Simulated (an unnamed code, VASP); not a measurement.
# Si in two plane-wave programs

One calculation is typed for both programs; each brings its own data sets. How far apart do they land? The cell is taken from a series of runs on this material, whose earlier steps may have relaxed, scaled, displaced or heated it; both programs get it as it stands.

Calculated with the unnamed code; plane waves, with VASP 6.6.1 beside it; HSE06.

## 1. Starting point

It takes space group I4_1/amd (No. 141, tetragonal). Conventional cell: a = 3.727 Å, b = 3.727 Å, c = 5.560 Å, α = 90.00°, β = 90.00°, γ = 90.00°. Nearest to Si lie 4 Si at 2.32 Å.

Structure file:

```cif
data_structure
_symmetry_space_group_name_H-M 'I4_1/amd:1'
_symmetry_Int_Tables_number 141
_cell_length_a 3.7267
_cell_length_b 3.7267
_cell_length_c 5.5598
_cell_angle_alpha 90.000
_cell_angle_beta 90.000
_cell_angle_gamma 90.000
_cell_volume 77.22
loop_
_atom_site_label
_atom_site_type_symbol
_atom_site_symmetry_multiplicity
_atom_site_Wyckoff_symbol
_atom_site_fract_x
_atom_site_fract_y
_atom_site_fract_z
_atom_site_occupancy
Si1 Si 4 b 0.50000 0.00000 0.25000 1
```

## 2. VASP: single point, HSE06

A single point takes one fixed geometry, so differences don't come from the geometry; what else differs is listed under the comparison.

Lines of VASP's logs that name or quote its potential files are left out.

The run reads the wave functions of an earlier VASP run, which isn't shown here.

File INCAR:

```
SYSTEM = Si
PREC = Accurate
ENCUT = 400
EDIFF = 1E-06
NELM = 100
ISMEAR = -1
SIGMA = 0.02
LREAL = .FALSE.
ALGO = Normal
LHFCALC = .TRUE.
AEXX = 0.25
GGA = PE
HFSCREEN = 0.208
LASPH = .TRUE.
NBANDS = 14
PRECFOCK = Fast
LORBIT = 11
LWAVE = .FALSE.
LCHARG = .FALSE.
KPAR = 8
ISIF = 2
```

File POSCAR:

```
Si
1.0
    3.7267487300      0.0000000000      0.0000000000
    0.0000000000      3.7267487300      0.0000000000
    0.0000000000      0.0000000000      5.5598483289
Si
4
Direct
    0.0000000000      0.0000000000      0.5000000000
    0.5000000000      0.0000000000      0.7500000000
    0.5000000000      0.5000000000      0.0000000000
    0.0000000000      0.5000000000      0.2500000000
```

File KPOINTS:

```
Automatic mesh
0
Gamma
5 5 4
0 0 0
```

Potentials, in the order of the species: Si (PBE family, release 64).

Run with:

```
$ mpirun -np 8 vasp_std
```

Numbers of over 12 decimals in the logs are rounded to 6 here.

Output:

```text
[banner, memory and clock lines left out]
running    8 mpi-ranks, on    1 nodes
 distrk:  each k-point on    1 cores,    8 groups
 distr:  one band on    1 cores,    1 groups

 POSCAR found type information on POSCAR Si
 POSCAR found :  1 types and       4 ions
|                                                                             |
|           W    W    AA    RRRRR   N    N  II  N    N   GGGG   !!!           |
|           W    W   A  A   R    R  NN   N  II  NN   N  G    G  !!!           |
|           W    W  A    A  R    R  N N  N  II  N N  N  G       !!!           |
|           W WW W  AAAAAA  RRRRR   N  N N  II  N  N N  G  GGG   !            |
|           WW  WW  A    A  R   R   N   NN  II  N   NN  G    G                |
|           W    W  A    A  R    R  N    N  II  N    N   GGGG   !!!           |
|                                                                             |
|     For optimal performance we recommend to set                             |
|       NCORE = 2 up to number-of-cores-per-socket                            |
|     NCORE specifies how many cores store one orbital (NPAR=cpu/NCORE).      |
|     This setting can greatly improve the performance of VASP for DFT.       |
|     The default, NCORE=1 might be grossly inefficient on modern             |
|     multi-core architectures or massively parallel machines. Do your        |
|     Unfortunately you need to use the default for GW and RPA                |
|     calculations (for HF NCORE is supported but not extensively tested      |
|     yet).                                                                   |
|                                                                             |

 LDA part: xc-table for (Slater+PW92), standard interpolation
 found WAVECAR, reading the header
 POSCAR, INCAR and KPOINTS ok, starting setup
 FFT: planning ... GRIDC
 FFT: planning ... GRID_SOFT
 FFT: planning ... GRID
 reading WAVECAR
 the WAVECAR file was read successfully
 initial charge from wavefunction
 entering main loop
       N       E                     dE             d eps       ncg     rms          rms(c)
DAV:   1    -0.249620063448E+02   -0.24962E+02   -0.65220E-01   504   0.580E+00    0.503E+00
DAV:   2    -0.249679335888E+02   -0.59272E-02   -0.22092E-02   606   0.100E+00    0.326E+00
DAV:   3    -0.249671430900E+02    0.79050E-03   -0.37737E-04   618   0.133E-01    0.194E+00
DAV:   4    -0.249667804646E+02    0.36263E-03   -0.71866E-05   588   0.557E-02    0.112E+00
DAV:   5    -0.249666539398E+02    0.12652E-03   -0.29239E-05   594   0.341E-02    0.644E-01
DAV:   6    -0.249666098730E+02    0.44067E-04   -0.11950E-05   588   0.214E-02    0.367E-01
DAV:   7    -0.249665964539E+02    0.13419E-04   -0.39628E-06   582   0.120E-02    0.210E-01
DAV:   8    -0.249665916403E+02    0.48136E-05   -0.14877E-06   354   0.762E-03    0.120E-01
DAV:   9    -0.249665902966E+02    0.13438E-05   -0.68296E-07   330   0.540E-03    0.675E-02
DAV:  10    -0.249665901111E+02    0.18552E-06   -0.18521E-07   324   0.277E-03
   1 F= -.24966590E+02 E0= -.24966590E+02  d E =-.169681E-09
```

From OUTCAR (step 2):

```text
ion  position               nearest neighbor table
   1  0.000  0.000  0.500-   2 2.32   4 2.32   4 2.32   2 2.32
   2  0.500  0.000  0.750-   1 2.32   3 2.32   3 2.32   1 2.32
   3  0.500  0.500  0.000-   2 2.32   4 2.32   2 2.32   4 2.32
   4  0.000  0.500  0.250-   1 2.32   3 2.32   1 2.32   3 2.32

  LATTYP: Found a simple tetragonal cell.
 ALAT       =     3.7267487300
 C/A-ratio  =     1.4918763597

 Subroutine GETGRP returns: Found 16 space group operations
 (whereof  8 operations were pure point group operations)

The static configuration has the point symmetry D_2d.
 The point group associated with its full space group is D_4h.

 Found     18 irreducible k-points:

   k-points           NKPTS =     18   k-points in BZ     NKDIM =    100   number of bands    NBANDS=     14

   dimension x,y,z NGX =    24 NGY =   24 NGZ =   36
   dimension x,y,z NGXF=    48 NGYF=   48 NGZF=   72

   ENCUT  =  400.0 eV  29.40 Ry    5.42 a.u.   6.08  6.08  9.07*2*pi/ulx,y,z

   NELECT =      16.0000    total number of electrons

 k-points in reciprocal lattice and weights: Automatic mesh
   0.00000000  0.00000000  0.00000000       0.010
   0.20000000  0.00000000  0.00000000       0.040
   0.40000000  0.00000000  0.00000000       0.040
   0.20000000  0.20000000  0.00000000       0.040
   0.40000000  0.20000000  0.00000000       0.080
   0.40000000  0.40000000  0.00000000       0.040
   0.00000000  0.00000000  0.25000000       0.020
   0.20000000  0.00000000  0.25000000       0.080
   0.40000000  0.00000000  0.25000000       0.080
[...]
0.40000000  0.20000000  0.50000000       0.080
   0.40000000  0.40000000  0.50000000       0.040

  exchange ACFDT corr.  =         0.00000000  see jH, gK, PRB 81, 115126

 average (electrostatic) potential at core
       1 -79.1164       2 -79.1164       3 -79.1164       4 -79.1164

 E-fermi :   6.3755

 k-point     1 :       0.0000    0.0000    0.0000
  band No.  band energies     occupation
    ...
      4       2.9168      2.00000
      5       2.9168      2.00000
      6       5.5735      2.00000
      7       5.9973      2.00000
      8       5.9973      2.00000
      9       7.3843      0.00000
     10       7.3843      0.00000
     11       9.1479      0.00000
     12       9.1479      0.00000
     13       9.3430      0.00000
    ...

 k-point     2 :       0.2000    0.0000    0.0000
  band No.  band energies     occupation
    ...
      4       1.3183      2.00000
      5       3.2441      2.00000
      6       3.6892      2.00000
      7       4.3847      2.00000
      8       5.8600      2.00000
      9       7.7537      0.00000
     10       9.4995      0.00000
     11       9.5674      0.00000
     12      10.0057      0.00000
     13      10.2216      0.00000
    ...

 k-point     3 :       0.4000    0.0000    0.0000
  band No.  band energies     occupation
    ...
      4       0.7946      2.00000
      5       0.8416      2.00000
      6       2.2885      2.00000
      7       4.1324      2.00000
      8       5.2107      2.00000
      9       8.7806      0.00000
     10       9.9752      0.00000
     11      10.7080      0.00000
     12      10.8066      0.00000
     13      12.5881      0.00000
    ...

  Total        3.0529316      3.0529316     -0.2493148      0.0000000      0.0000000      0.0000000
  in kB       63.3438553     63.3438553     -5.1729164      0.0000000      0.0000000      0.0000000
  external PRESSURE =      40.5049314 kB  Pullay stress =       0.0000000 kB

  energy-cutoff  :      400.00
  volume of cell :       77.22
      direct lattice vectors                 reciprocal lattice vectors
     3.726748730  0.000000000  0.000000000     0.268330406  0.000000000  0.000000000
     0.000000000  3.726748730  0.000000000     0.000000000  0.268330406  0.000000000
     0.000000000  0.000000000  5.559848329     0.000000000  0.000000000  0.179861022

 POSITION                                       TOTAL-FORCE (eV/Angst)
 -----------------------------------------------------------------------------------
      0.00000      0.00000      2.77992         0.000000     -0.000000     -0.000000
      1.86337      0.00000      4.16989         0.000000     -0.000000     -0.000000
      1.86337      1.86337      0.00000        -0.000000     -0.000000     -0.000000
      0.00000      1.86337      1.38996         0.000000      0.000000      0.000000
 -----------------------------------------------------------------------------------
    total drift:                               -0.000000      0.000000     -0.000017

  FREE ENERGIE OF THE ION-ELECTRON SYSTEM (eV)
  ---------------------------------------------------
  free  energy   TOTEN  =       -24.9665901111 eV

  energy  without entropy=      -24.9665901109  energy(sigma->0) =      -24.96659011

 total charge
# of ion       s       p       d       tot
------------------------------------------
    1        0.760   0.990   0.000   1.750
    2        0.760   0.990   0.000   1.750
    3        0.760   0.990   0.000   1.750
    4        0.760   0.990   0.000   1.750
--------------------------------------------------
tot          3.039   3.962   0.000   7.001

[... 3 further parts left out ...]
```

The run ends at a pressure of 4.05 GPa.

(Part 1 of 2 ends here.)

[Lines on the potential files, build, host, timing and source positions are cut from VASP's logs without a mark.]

[Logs are printed without paths, hosts, clocks, repeated set-up lines and the standing remarks that a program may print on its own settings, such as how far it seeks lower states.]

[Hosts, paths, dates, database ids (printed as entryN), source tags and the programs' standing remarks are cut or masked in the printed files.]

[VASP runs that did not converge can be left out without a line of their own.]
